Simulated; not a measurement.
The calculation used DFT PBE, scalar-relativistic, plane waves, PAW, and for the lanthanide a 4f-in-core norm-conserving potential. Settings: cutoff 690 eV, Γ-centred meshes spaced at most about 0.3 Å⁻¹ (2π included), Gaussian smearing. No spin polarisation.

All energies are static (0 K, no zero-point motion).

Two forms of TmInF₄ were relaxed alike.

1.

```cif
data_structure
_symmetry_space_group_name_H-M 'P4/mmm'
_symmetry_Int_Tables_number 123
_cell_length_a 3.8017
_cell_length_b 3.8017
_cell_length_c 6.6659
_cell_angle_alpha 90.000
_cell_angle_beta 90.000
_cell_angle_gamma 90.000
_cell_volume 96.34
loop_
_atom_site_label
_atom_site_type_symbol
_atom_site_symmetry_multiplicity
_atom_site_Wyckoff_symbol
_atom_site_fract_x
_atom_site_fract_y
_atom_site_fract_z
_atom_site_occupancy
Tm1 Tm 1 c 0.50000 0.50000 0.00000 1
In1 In 1 b 0.00000 0.00000 0.50000 1
F1 F 4 i 0.00000 0.50000 0.18672 1
```

2.

```cif
data_structure
_symmetry_space_group_name_H-M 'Cmmm'
_symmetry_Int_Tables_number 65
_cell_length_a 8.2835
_cell_length_b 8.6354
_cell_length_c 3.5076
_cell_angle_alpha 90.000
_cell_angle_beta 90.000
_cell_angle_gamma 90.000
_cell_volume 250.90
loop_
_atom_site_label
_atom_site_type_symbol
_atom_site_symmetry_multiplicity
_atom_site_Wyckoff_symbol
_atom_site_fract_x
_atom_site_fract_y
_atom_site_fract_z
_atom_site_occupancy
Tm1 Tm 2 b 0.50000 0.00000 0.00000 1
In1 In 2 d 0.00000 0.00000 0.50000 1
F1 F 4 j 0.50000 0.84645 0.50000 1
F2 F 4 g 0.75279 0.00000 0.00000 1
```

**Question.** Which would you expect to be lower, and how large is the difference?

**Answer.** Cell 1 is lower, by 24 meV/atom. Cell 1 has space group P4/mmm (No. 123), 16.1 Å³/atom and a gap of 1.94 eV on its mesh; cell 2 has Tm and In ordered on rutile sites, space group Cmmm (No. 65), 20.9 Å³/atom and a gap of 2.62 eV. Counting F atoms around In and Tm (those within 1.25 times the shortest such distance or 1.15 times the sum of covalent radii, 1.27 where that leaves under three; a plus sign parts nearer from farther groups; the shortest distance is added where it exceeds 1.18 times the sum of covalent radii), cell 1 has Tm 8, In 8 from 2.8 Å and cell 2 has Tm 6, In 4+2 from 2.7 Å. The denser one is the lower, and pressure would at first widen the difference. Both come from invented guesses. The lowest form computed isn't among them: it has space group C2 (No. 5), 22.4 Å³/atom and lies 49 meV/atom below the best shown.

No dispersion correction is applied, so the spacing and binding between layers, chains or molecules are poorly described (Cmmm), and this can change margins and order among such cells. Kohn–Sham gaps at this level usually fall short of measured ones. Cells relaxed within their symmetry can be saddle points. Some candidate types were left out of the draw beforehand, so a known form may be missing.

The lanthanide is trivalent by construction, without f bands, f moments or other valences.
